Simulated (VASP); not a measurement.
# CaSe: G0W0 on PBE, by tags set and frequency points

CaSe, Fm-3m (no. 225), 2 atoms in the cell. PBE, GW; PAW potentials Se_GW, Ca_sv_GW (PBE set).

| Tags set | Frequency points | Quasiparticle gap on the mesh (eV) | Gap of the starting point on the mesh (eV) | Quasiparticle gap at the zone centre (eV) | Starting gap at the zone centre (eV) | Correction of the gap between the band edges on the mesh (eV) |
|---|---|---|---|---|---|---|
| NOMEGA = 48, OMEGAMAX left out | 48 | 3.74 | 2.02 | 4.72 | 3.34 | 1.73 |
| NOMEGA = 48, OMEGAMAX = 30 | 48 | 3.74 | 2.02 | 4.71 | 3.34 | 1.72 |
| NOMEGA = 96, OMEGAMAX left out | 96 | 3.68 | 2.02 | 4.65 | 3.34 | 1.67 |
| NOMEGA = 96, OMEGAMAX = 30 | 96 | 3.68 | 2.02 | 4.65 | 3.34 | 1.67 |
| NOMEGA = 96, OMEGAMAX = 20 | 96 | 3.68 | 2.02 | 4.65 | 3.34 | 1.66 |
| NOMEGA = 96, OMEGAMAX = 60 | 96 | 3.73 | 2.02 | 4.70 | 3.34 | 1.72 |
| NOMEGA = 200, OMEGAMAX left out | 200 | 3.67 | 2.02 | 4.64 | 3.34 | 1.65 |
| NOMEGA = 200, OMEGAMAX = 30 | 200 | 3.67 | 2.02 | 4.64 | 3.34 | 1.65 |

Limits: the gaps are those between levels on the mesh, so a band edge that lies off it isn't seen.

## Input of the first row

INCAR.step1:
```
SYSTEM = CaSe
PREC = Accurate ; ENCUT = 350
ISMEAR = 0 ; SIGMA = 0.05
LASPH = .TRUE. ; LREAL = .FALSE.
GGA = PE ; ALGO = Normal
EDIFF = 1E-8 ; NELM = 150
LWAVE = .TRUE. ; LCHARG = .FALSE.
KPAR = 4
```

INCAR.step2, as INCAR.step1 but for:
```
- ALGO = Normal
- NELM = 150
+ ALGO = Exact
+ NELM = 1
+ ISTART = 1
+ NBANDS = 248
+ LOPTICS = .TRUE.
```

INCAR.step3:
```
SYSTEM = CaSe
PREC = Accurate ; ENCUT = 350
ISMEAR = 0 ; SIGMA = 0.05
LASPH = .TRUE. ; LREAL = .FALSE.
GGA = PE ; ALGO = EVGW0
NBANDS = 248 ; NBANDSGW = 12
ENCUTGW = 160 ; NOMEGA = 48
PRECFOCK = Fast ; ISTART = 1
LWAVE = .FALSE. ; LCHARG = .FALSE.
NELMGW = 1 ; KPAR = 4
```

KPOINTS:
```
k-points
0
Gamma
  4 4 4
```

POSCAR:
```
CaSe
1.0
    0.0000000000      2.9560000000      2.9560000000
    2.9560000000      0.0000000000      2.9560000000
    2.9560000000      2.9560000000      0.0000000000
Se Ca
1 1
Direct
    0.5000000000      0.5000000000      0.5000000000
    0.0000000000      0.0000000000      0.0000000000
```

Commands (each step's output is kept before the next begins):
```
cat potpaw_PBE.64/Se_GW/POTCAR potpaw_PBE.64/Ca_sv_GW/POTCAR > POTCAR
cp INCAR.step1 INCAR
mpirun -np 4 vasp_std > vasp.out
cp INCAR.step2 INCAR
mpirun -np 4 vasp_std > vasp.out
cp INCAR.step3 INCAR
mpirun -np 4 vasp_std > vasp.out
```

Changes of the last row against the first:
```
(step 3)
- NOMEGA = 48
+ NOMEGA = 200
+ OMEGAMAX = 30
```

VASP 6.6.1 took 52 s on 4 cores (Intel Xeon Platinum 8375C @ 2.90GHz (Ice Lake)), a shared host.
